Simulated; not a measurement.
# ZrAs (antiNiAs structure)

Computed with an electronic-structure code (plane waves, PAW, 420 eV cutoff): PBE, scalar-relativistic, no spin polarisation, Γ-centred 10×10×6 mesh, 0.05 eV Gaussian smearing. The datasets are the program's generated set soft_2.

```
CELL_PARAMETERS angstrom
3.76462 0.00000 0.00000
-1.88231 3.26026 0.00000
0.00000 0.00000 6.69588
ATOMIC_POSITIONS crystal
Zr 0.33333 0.66667 0.25000
Zr 0.66667 0.33333 0.75000
As 0.00000 0.00000 0.00000
As 0.00000 0.00000 0.50000
```

The start was a prototype's sites filled with these elements, not a measured cell.

The cell above was scaled in volume, and shape and atoms were relaxed at each volume within its symmetry. Energies are counted from the cell above.

Cell and atoms are those of this level's equilibrium.

```tsv
V (Å³/atom)	ΔE (meV/atom)	P from the stress (GPa)
19.416	24.65	7.36
19.724	12.68	5.14
20.135	3.05	2.43
20.546	0.00	0.00
20.957	2.87	-2.20
21.368	11.07	-4.17
21.984	32.24	-6.77
22.600	62.66	-8.99
```

Do the energies and the pressures agree? Compare −ΔE/ΔV between neighbouring points (1 meV/Å³ = 0.1602 GPa) with the mean of their pressures.

```tsv
interval (Å³/atom)	−ΔE/ΔV (GPa)	mean P (GPa)
19.42 to 19.72	6.2	6.2
19.72 to 20.13	3.8	3.8
20.13 to 20.55	1.2	1.2
20.55 to 20.96	-1.1	-1.1
20.96 to 21.37	-3.2	-3.2
21.37 to 21.98	-5.5	-5.5
21.98 to 22.60	-7.9	-7.9
```
They differ by 0.03 GPa at most.

What do the two routes give for V0, B0 and B0′?

A third-order Birch–Murnaghan fit of the energies: V0 = 20.54 Å³/atom, B0 = 115 GPa, B0′ = 4.2. A polynomial of P in ln V, with B = −dP/d ln V at P = 0: V0 = 20.55 Å³/atom, B0 = 116 GPa, B0′ = 4.2.

B0·V0 = 115.4 GPa × 20.54 Å³ = 14.79 eV/atom sets the scale: near the minimum ΔE ≈ ½ B0 V0 x², with x = V/V0 − 1, and a pressure of 1.2 GPa squeezes the volume by about 1 %. At the ends of the curve: x = −5.5 % predicts 22.3 meV/atom and the run gives 24.7; x = +10.0 % predicts 74.0 meV/atom and the run gives 62.7. The lopsidedness is anharmonic: atoms resist being pushed together more than being pulled apart. The run is a metal.

Wall times with 4 atoms in the input, where recorded: PBE fixed-volume relaxation (7 runs), 10 to 20 s each; PBE single point, 32 s. They ran on 2 threads of Arm Neoverse V2. Launch command: `dft run input.yaml --threads 2 --pin off --max-ram 2662MiB --backend cpu --events-out ev --progress --plain --runs-dir out`. This isn't a like-for-like benchmark. The hosts were shared, and the program was a development build.
